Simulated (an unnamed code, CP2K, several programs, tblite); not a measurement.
Energy against volume for MgSnSb₂ as one 4-atom ordering (P3m1) on the wurtzite lattice, at fixed shape and fractional coordinates, computed by several methods (PBE and r2SCAN, where shown, with plane waves in the unnamed code); the cell shown is that of r2SCAN. With free coordinates or axes held, a curve is too stiff, and on another method's shape its minimum isn't the method's own volume. It is trigonal, P3m1 (No. 156); conventional cell a = 4.629 Å, c = 7.525 Å, 34.91 Å³ an atom. Around Mg lie 4 Sb at 2.74–2.96 Å; around Sn lie 4 Sb at 2.76–2.93 Å; around Sb lie 3 Sn at 2.93 Å and 1 Mg at 2.96 Å; around Sb lie 3 Mg at 2.74 Å and 1 Sn at 2.76 Å. The cell comes from a prototype generator: it can be a known phase or a hypothetical one. Spin polarisation is off. Energies count from each curve's lowest point; fits are third-order Birch-Murnaghan.

```
CELL_PARAMETERS angstrom
4.62861 0.00000 0.00000
-2.31431 4.00850 0.00000
0.00000 0.00000 7.52518
ATOMIC_POSITIONS crystal
Mg 0.33333 0.66667 0.97052
Sn 0.66667 0.33333 0.52427
Sb 0.33333 0.66667 0.36355
Sb 0.66667 0.33333 0.89166
```

Question: PBE, on the shape of its own relaxed cell, gives
```tsv
V (Å³/atom)	E (meV/atom)
33.727	15.83
34.803	3.72
35.879	0.00
36.956	3.38
38.032	12.81
```
What equilibrium volume and bulk modulus follow?

Answer: V₀ = 35.88 Å³ an atom and B₀ = 35 GPa.

PBE/DZVP (CP2K), on the shape of the cell shown:
```
V (Å³/atom)  E (meV/atom)
     30.717        142.65
     32.811         53.84
     34.905         12.44
     36.999          0.00
     39.094         21.27
```
The points scatter about a smooth fit, a numerical artefact, so no fit is quoted.

GFN1-xTB (tblite), on the shape of the cell shown, as a cluster of 72 atoms at the zone centre:
```
V (Å³/atom)  E (meV/atom)
     30.717          0.00
     32.811         28.11
     34.905         92.25
     36.999        180.45
     39.094        284.47
```
The lowest point is an end point, so the minimum isn't bracketed.

PBE/SZV (CP2K), on the shape of the cell shown:
```tsv
V (Å³/atom)	E (meV/atom)
30.717	138.11
32.811	51.16
34.905	11.26
36.999	0.00
39.094	21.20
```
The points scatter about a smooth fit, a numerical artefact, so no fit is quoted.

r2SCAN, on the shape of its own relaxed cell:
```csv
V (Å³/atom),E (meV/atom)
32.811,17.41
33.858,4.11
34.905,0.00
35.952,3.71
36.999,14.08
```
V₀ = 34.90 Å³ an atom and B₀ = 40 GPa.

Wall-clock times, where recorded: PBE single point in the unnamed code (5 runs, 4 atoms), 5.5 to 6.2 s each on 2 threads; r2SCAN single point in the unnamed code (5 runs, 4 atoms), 11 to 12 s each on 2 threads. They ran on Arm Neoverse V1. The hosts were shared with other jobs. The unnamed code was a development build.
